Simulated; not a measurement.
The calculation used an electronic-structure code, DFT PBE, scalar-relativistic, plane waves, PAW. Settings: cutoff 420 eV, Γ-centred meshes spaced at most about 0.3 Å⁻¹, and about 0.25 Å⁻¹ or finer for metals (2π included), Gaussian smearing. No spin polarisation in the final relaxations.

These are static total energies at zero pressure.

Two forms of Mo5W were relaxed alike.

A. Space group P-3m1 (No. 164), trigonal, a = 3.005 Å, c = 12.494 Å. Mo on a site of symmetry 3m is surrounded by 6 Mo at 2.70–2.71 Å and 6 Mo at 3.00 Å; Mo on a site of symmetry -3m is surrounded by 6 Mo at 2.70 Å and 6 Mo at 3.00 Å; around Mo on a second site of symmetry 3m lie 3 Mo at 2.71 Å, 3 W at 2.72 Å and 6 Mo at 3.00 Å; W is surrounded by 6 Mo at 2.72 Å and 6 W at 3.00 Å.

B. Space group P4/mmm (No. 123), tetragonal, a = 3.164 Å, c = 9.495 Å. Around Mo on a site of symmetry 4mm lie 8 Mo at 2.74 Å, 5 Mo at 3.15–3.16 Å and 1 W at 3.17 Å; around Mo on a second site of symmetry 4mm lie 4 Mo at 2.74 Å, 4 W at 2.74 Å and 6 Mo at 3.16–3.17 Å; Mo on a site of symmetry 4/mmm is surrounded by 8 Mo at 2.74 Å and 6 Mo at 3.16 Å; W is surrounded by 8 Mo at 2.74 Å, 4 W at 3.16 Å and 2 Mo at 3.17 Å.

Question: Which would you expect to be lower, and how large is the difference?

Answer: B is lower, by 0.38 eV/atom. A has Mo and W ordered on fcc sites, space group P-3m1 (No. 164), 16.3 Å³/atom and no gap on its mesh; B has Mo and W ordered on bcc sites, space group P4/mmm (No. 123), 15.8 Å³/atom and no gap. Counting all near atoms (those within 1.25 times the shortest distance at each site; a plus sign parts nearer from farther groups), A has Mo 6+6, W 6+6 and B has Mo 8+6, W 8+6. Both come from invented guesses.

Spin–orbit coupling, which can matter for W, is left out. Cells relaxed within their symmetry can be saddle points.

Of two of the runs behind this (PBE cell relaxation; inputs of 6 atoms), the shorter needed 3 min of wall time and the longer 4.2 min, on one thread of Intel Xeon at 2.5 GHz (Skylake/Cascade Lake). Launch command: `dft run input.yaml --threads 1 --pin off --max-ram 2560MiB --backend cpu --events-out ev --progress --plain --runs-dir out`. The hosts were shared, and the program was a development build.
